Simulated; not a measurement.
**A N vacancy in wurtzite GaN, 95 atoms, charge +2**

All numbers come from an electronic-structure code (PAW, plane waves, no spin–orbit coupling) at the single k point (¼, ¼, ¼) without its symmetry partners. The atoms were relaxed with PBEsol in a fixed cell; other functionals are single points on those atoms unless said otherwise. The valence top and gap of the host come from its small cell on a dense mesh, with the band extrema sought between the mesh points, lined up by the mean potential, PBEsol gap 1.87 eV, HSE06 gap 3.19 eV. The charge correction uses an assumed dielectric constant of 9.5.

Cell: a = 9.548 Å, b = 11.025 Å, c = 10.371 Å, α = 90.00°, β = 90.00°, γ = 90.00°.

Nearest atoms after relaxation, from the placed atom (for vacancies from the middle of the vacant sites): Ga at 2.12 Å, Ga at 2.12 Å, Ga at 2.13 Å, Ga at 2.19 Å, N at 3.17 Å, N at 3.18 Å, N at 3.18 Å, N at 3.18 Å.

Chemical potentials μ are those of reference phases of the elements at zero temperature by the same functional (the usual solids, diamond for C, grey Sn, and the molecules H2, N2, O2, F2, Cl2, Br2 and S8).

```csv
functional,E(defect) − E(host) − Σ nμ + q·E_VBM (eV),monopole (eV),alignment (eV),formation energy at E_F = VBM (eV),moment (μB),"wall time, shared host"
PBEsol,1.57,0.83,-0.31,2.09,1.0,30 s on NVIDIA H100 (relaxation)
HSE06,0.20,0.83,-0.27,0.76,1.0,2.3 min on NVIDIA H100
```

HSE06 one-electron levels near the gap (the ten most localised at most), from the host's valence top, not corrected for the charge's images:

```
level (eV)  spin  filling  atoms sharing it  element of the atom with most weight
     -0.21    up     1.00              50.8                                spread
     -0.20  down     1.00              51.4                                spread
     -0.11    up     1.00              50.3                                spread
     -0.11  down     1.00              51.0                                spread
      0.35    up     1.00              15.2                                    Ga
      1.67  down     0.00              12.3                                    Ga
```

All elements are taken at their own reference at once; growth conditions shift these energies, within the limits that competing phases set.

One k point and a cell of this size can leave errors of several tenths of an eV in such numbers.

Removing nitrogen leaves gallium dangling bonds, whose symmetric, bonding-like combination holds a single electron in the +2 state. This accounts for the moment of 1.0 μB and for the pair of Ga-weighted HSE06 levels: the filled spin-up level lies low in the gap at 0.35 eV, its empty spin-down partner near the middle at 1.67 eV. Exchange and the difference in occupation separate the two, so their spacing is not a thermodynamic charge-transition energy.

The nearest Ga atoms lie farther from the vacant site than a normal Ga–N bond length. This outward relaxation fits mutual repulsion between the cations, which one remaining electron only weakly offsets.

The formation energy at the valence top falls from 2.09 eV in PBEsol to 0.76 eV in HSE06, probably largely because the hybrid lowers the valence edge, the reservoir for the two removed electrons. Whether +2 is ever the ground state remains open without the +1 and +3 states, since strong relaxation can favour a direct transition between them.
